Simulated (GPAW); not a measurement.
A calculation with GPAW 26.7.0 of ZrN (ASE script, structure typed inline):

Contents of run.py:

```python
from ase import Atoms
from ase.dft.bandgap import bandgap
from ase.io import write
from ase.units import Bohr, GPa
from gpaw import GPAW, PW
from gpaw.elf import elf_from_dft_calculation

atoms = Atoms(['Zr', 'N'],
              cell=[[3.1366400335, 0.0, 0.0],
                    [-1.5683200168, 2.7164099516, 0.0],
                    [0.0, 0.0, 2.91869]],
              scaled_positions=[[0.66667, 0.33333, 0.0],
                                [0.3333366667, 0.6666633333, 0.5]],
              pbc=True)

calc = GPAW(mode=PW(800),
            xc='PBE',
            kpts={'size': (10, 10, 9), 'gamma': True},
            occupations={'name': 'fermi-dirac', 'width': 0.05},
            nbands=19,
            convergence={'density': 1e-05, 'energy': 1e-05},
            maxiter=150,
            txt='gpaw.txt')
atoms.calc = calc
energy = atoms.get_potential_energy()
forces = atoms.get_forces()
stress = atoms.get_stress()
calc.write('gs.gpw')
write('result.traj', atoms)
print(f'Energy: {energy:.6f} eV')
print('Forces (eV/A):')
print(forces.round(4))
print('Stress (GPa):', (stress / GPa).round(3))
print('Fermi level:', round(calc.get_fermi_level(), 4), 'eV')
print(f'Gap: {bandgap(calc)[0]:.4f} eV, direct: {bandgap(calc, direct=True)[0]:.4f} eV')

# fields on the real-space grid
write('density.cube', atoms, data=calc.get_pseudo_density() * Bohr**3)
write('potential.cube', atoms, data=calc.get_electrostatic_potential())
write('elf.cube', atoms, data=elf_from_dft_calculation(calc).data)
```

Potentials or basis: GPAW PAW data sets (gpaw-data 1.2.1), pw.

Run with:

```sh
$ OMP_NUM_THREADS=1 python run.py
```

The cell was built by a generator and needn't be a form met in nature.

**Question.** Write the same calculation in another form: native input, Cartesian positions.

**Answer.** As run:

File run.py:

```python
from ase.io import read
from gpaw import PW
from gpaw.dft import DFT

atoms = read('ZrN.xyz')

dft = DFT(atoms,
          mode=PW(800),
          xc='PBE',
          kpts={'size': (10, 10, 9), 'gamma': True},
          occupations={'name': 'fermi-dirac', 'width': 0.05},
          nbands=19,
          convergence={'density': 1e-05, 'energy': 1e-05},
          maxiter=150,
          txt='gpaw.txt')
print(f'Energy: {dft.calculate_energy():.6f} eV')
print('Forces (eV/A):')
print(dft.calculate_forces().round(4))
print('Stress (eV/A^3):', dft.calculate_stress().round(6))
dft.write_gpw_file('gs.gpw')
```

Contents of ZrN.xyz:

```xyz
2
Lattice="3.1366400335 0.0000000000 0.0000000000 -1.5683200168 2.7164099516 0.0000000000 0.0000000000 0.0000000000 2.9186900000" Properties=species:S:1:pos:R:3 pbc="T T T"
Zr     1.5683356999      0.9054609292      0.0000000000
N      0.0000156833      1.8109309129      1.4593450000
```

Potentials or basis: GPAW PAW data sets (gpaw-data 1.2.1), pw.

Run with:

```bash
$ OMP_NUM_THREADS=1 python run.py
```

Both were run:

|  | ASE script, structure typed inline | native input, Cartesian positions |
| --- | --- | --- |
| Pressure | -1.7 GPa | -1.7 GPa |
| Band gap on the k mesh | none (metal or under the smearing width) | none (metal or under the smearing width) |

Keys that steer only the numerical path or the files written may differ.

Timing: of two timed runs behind this (PBE single point; inputs of 2 atoms), the shorter took 57 s of wall time and the longer 60 s, on one thread of Arm Neoverse V2. The hosts were shared, so the times are rough.
